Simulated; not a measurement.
# ZrO2: band gap under strain

Aim: follow the gap of ZrO2 in the fluorite structure through these states: +1.6 % biaxial strain in x and y, free along z; +5.3 % strain along [111] alone; -3.5 % biaxial strain in the (111) plane, free along [111]. The table at the end shows which levels were run.

Program: an electronic-structure code. PAW datasets, plane waves. No spin polarisation and no zero-point or thermal motion.

## Step 1: The system as given

The unstrained cell was relaxed with r2SCAN; in each strained cell the atoms were relaxed again with r2SCAN. Names of k-points are those of the unstrained zone, where strain can split equivalent points. First state: +1.6 % biaxial strain in x and y, free along z.

Space group I4/mmm (No. 139), tetragonal; conventional cell a = 3.656 Å, c = 5.061 Å, 11.27 Å³ an atom. Near Zr stand 8 O at 2.22 Å; near O stand 4 Zr at 2.22 Å and 2 O at 2.53 Å.

The structure in full:

```cif
data_structure
_symmetry_space_group_name_H-M 'I4/mmm'
_symmetry_Int_Tables_number 139
_cell_length_a 3.6560
_cell_length_b 3.6560
_cell_length_c 5.0612
_cell_angle_alpha 90.000
_cell_angle_beta 90.000
_cell_angle_gamma 90.000
_cell_volume 67.65
loop_
_atom_site_label
_atom_site_type_symbol
_atom_site_symmetry_multiplicity
_atom_site_Wyckoff_symbol
_atom_site_fract_x
_atom_site_fract_y
_atom_site_fract_z
_atom_site_occupancy
Zr1 Zr 2 a 0.00000 0.00000 0.00000 1
O1 O 4 d 0.00000 0.50000 0.25000 1
```

## Step 2: +1.6 % biaxial strain in x and y, free along z: PBE

Contents of input.yaml:

```yaml
crystal:
  lattice:
    - [0.0, 2.5851745328, 2.5305760224]
    - [2.5851745328, 0.0, 2.5305760224]
    - [2.5851745328, 2.5851745328, 0.0]
  atoms:
    - { symbol: Zr, position: [0.0, 0.0, 0.0] }
    - { symbol: O, position: [0.25, 0.25, 0.25] }
    - { symbol: O, position: [0.75, 0.75, 0.75] }
kpoints:
  mp_grid: { grid: [8, 8, 8] }
  band_path:
    path:
      - [0.0, 0.0, 0.0]
      - [0.5, 0.0, 0.5]
      - [0.625, 0.25, 0.625]
      - [0.375, 0.375, 0.75]
      - [0.5, 0.5, 0.5]
      - [0.5, 0.25, 0.75]
    npoints: 1
hamiltonian:
  xc: pbe
scf:
  occupations: { method: fermi_dirac, width: 0.02 }
  n_extra_bands: 4
output:
  forces: true
  stress: true
  eigenvalues: true
```

Run with:

```
> dft run input.yaml --threads 4 --pin off --max-ram 3686MiB --backend cpu --events-out ev --progress --plain --runs-dir out
```

Further steps of the session: +1.6 % biaxial strain in x and y, free along z: r2SCAN; +1.6 % biaxial strain in x and y, free along z: HSE06; +5.3 % strain along [111] alone: PBE; +5.3 % strain along [111] alone: r2SCAN; +5.3 % strain along [111] alone: HSE06; -3.5 % biaxial strain in the (111) plane, free along [111]: PBE; -3.5 % biaxial strain in the (111) plane, free along [111]: r2SCAN; -3.5 % biaxial strain in the (111) plane, free along [111]: HSE06.

**Question.** What will these runs give?

As calculated:

Least gap in eV (negative: overlap):

| state | PBE | r2SCAN | HSE06 |
| --- | --- | --- | --- |
| +1.6 % biaxial strain in x and y, free along z | 3.04 | 3.55 | 4.64 |
| +5.3 % strain along [111] alone | 3.23 | 3.74 | 4.82 |
| -3.5 % biaxial strain in the (111) plane, free along [111] | 3.47 | 4.00 | 5.10 |

**Reading.** Where both were run, the HSE06 gap lies +1.59 to +1.63 eV from PBE's, each on its own k points. In PBE the gap is least under +1.6 % biaxial strain in x and y, free along z (3.04 eV) and largest under -3.5 % biaxial strain in the (111) plane, free along [111] (3.47 eV).

Wall times with 3 atoms in the input: PBE single point (3 runs), 0.64 to 0.81 s each; r2SCAN single point (3 runs), 1.3 to 1.5 s each; HSE06 single point (3 runs), 19 to 20 s each. They ran on 4 threads (processor not recorded). The times give a sense of scale, and aren't a controlled comparison. The program was a development build.
